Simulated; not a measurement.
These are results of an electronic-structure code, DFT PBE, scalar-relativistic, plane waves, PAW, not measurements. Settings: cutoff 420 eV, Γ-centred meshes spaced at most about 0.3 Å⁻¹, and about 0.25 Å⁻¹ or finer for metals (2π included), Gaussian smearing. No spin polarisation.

Temperature and zero-point effects are left out.

Compare these two cells of Mg4Se, each relaxed at this level.

A.

```
Mg Se
1.0
     6.01126    0.00000    0.00000
     0.00000    6.01126    0.00000
     0.00000    0.00000    6.40461
Mg Se
8 2
Cartesian
  4.5803 2.1698 5.4305
  1.4310 3.8415 5.4305
  3.8415 4.5803 0.9741
  2.1698 1.4310 0.9741
  5.1754 1.5746 2.2282
  1.5746 0.8358 4.1764
  0.8358 4.4366 2.2282
  4.4366 5.1754 4.1764
  0.0000 0.0000 0.0000
  3.0056 3.0056 3.2023
```

B.

```
Mg Se
1.0
     1.81216    1.04625   10.75259
    -1.81216    1.04625   10.75259
     0.00000   -2.09250   10.75259
Mg Se
4 1
Direct
  0.38497 0.38497 0.38497
  0.79517 0.79517 0.79517
  0.20483 0.20483 0.20483
  0.61503 0.61503 0.61503
  0.00000 0.00000 0.00000
```

**Question.** Which is lower in energy, and by how much?

**Answer.** B is lower, by 77 meV/atom. A has space group P-42_1c (No. 114), 23.1 Å³/atom and no gap on its mesh; B has space group R-3m (No. 166), 24.5 Å³/atom and no gap. Counting Mg atoms around Se (those within 1.25 times the shortest such distance or 1.15 times the sum of covalent radii), A has Se 8 and B has Se 6. The lower one is the more open, so pressure narrows the difference. In A, Mg has 2 Se at 2.78–2.85 Å, 7 Mg at 3.19–3.31 Å and 3 Mg at 3.52–3.57 Å; Se is surrounded by 8 Mg at 2.78–2.85 Å. In B, Mg on its first site is surrounded by 3 Se at 2.67 Å and 3 Mg at 3.24 Å; around Mg on its second site lie 6 Mg at 3.23–3.24 Å and 6 Mg at 3.62 Å; around Se lie 6 Mg at 2.67 Å. Both come from invented guesses. The lowest form computed isn't among them: it has space group P-3m1 (No. 164), 24.3 Å³/atom and lies 30 meV/atom below the best shown.

Cells relaxed within their symmetry can be saddle points. Some candidate types were left out of the draw beforehand, so a known form may be missing.
